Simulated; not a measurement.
All numbers below come from DFT PBE, scalar-relativistic, plane waves, PAW. All cells share a 420 eV cutoff and Γ-centred k meshes spaced about 0.3 Å⁻¹ or finer (0.25 for metals, 2π included). No spin polarisation.

These are static total energies at zero pressure.

Compare these two cells of Al5Ga, each relaxed at this level.

A.

```xyz
6
Lattice="2.0228 -6.1783 0.0000 2.0228 6.1783 0.0000 0.0000 0.0000 4.0216" Properties=species:S:1:pos:R:3 pbc="T T T"
Al    2.0228   -2.0831    0.0000
Al    2.0228    2.0831    0.0000
Al    2.0228   -4.1021    2.0108
Al    2.0228    4.1021    2.0108
Al    2.0228    0.0000    2.0108
Ga    0.0000    0.0000    0.0000
```

B.

```xyz
6
Lattice="2.8418 0.0000 0.0000 0.0000 2.8418 0.0000 0.0000 0.0000 12.4755" Properties=species:S:1:pos:R:3 pbc="T T T"
Al    1.4209    1.4209    2.1157
Al    0.0000    0.0000    4.1699
Al    1.4209    1.4209   10.3599
Al    0.0000    0.0000    8.3056
Al    1.4209    1.4209    6.2378
Ga    0.0000    0.0000    0.0000
```

Question: Which arrangement of the elements on these sites is preferred, and by what margin?

Answer: They are level within the accuracy (2 meV/atom apart, with B the lower in these runs). The two share one framework of sites and differ in which element sits where. A has Al and Ga ordered on fcc sites, space group Cmmm (No. 65), 16.8 Å³/atom and no gap on its mesh; B has Al and Ga ordered on fcc sites, space group P4/mmm (No. 123), 16.8 Å³/atom and no gap. Counting all near atoms (those within 1.25 times the shortest distance at each site), A and B both have Al 12, Ga 12. In A, Al on a site of symmetry m2m has 10 Al at 2.85–2.90 Å and 2 Ga at 2.90 Å; Al on a second site of symmetry m2m is surrounded by 10 Al at 2.85–2.90 Å and 2 Ga at 2.89 Å; Ga has 12 Al at 2.85–2.90 Å; 1 more site not described. In B, around Al on a site of symmetry 4mm lie 8 Al at 2.84–2.87 Å and 4 Ga at 2.92 Å; around Al on a second site of symmetry 4mm lie 12 Al at 2.84–2.88 Å; Ga is surrounded by 4 Ga at 2.84 Å and 8 Al at 2.92 Å; 1 more site not described. Both come from trial cells of a structure search.

For metals, differences of a few meV/atom aren't resolved. With atoms moved at random, B ended within 5 meV/atom of its own energy, in a cell of lower symmetry. Other cells relaxed within their symmetry can be saddle points.

Cost: of two of the runs behind this (PBE cell relaxation; inputs of 6 atoms), the shorter took 52 s of wall time and the longer 2.1 min, on one thread of Arm Neoverse V2. Launch command: `dft run input.yaml --threads 1 --pin off --max-ram 2560MiB --backend cpu --events-out ev --progress --plain --runs-dir out`. The hosts were shared with other jobs. The program was a development build.
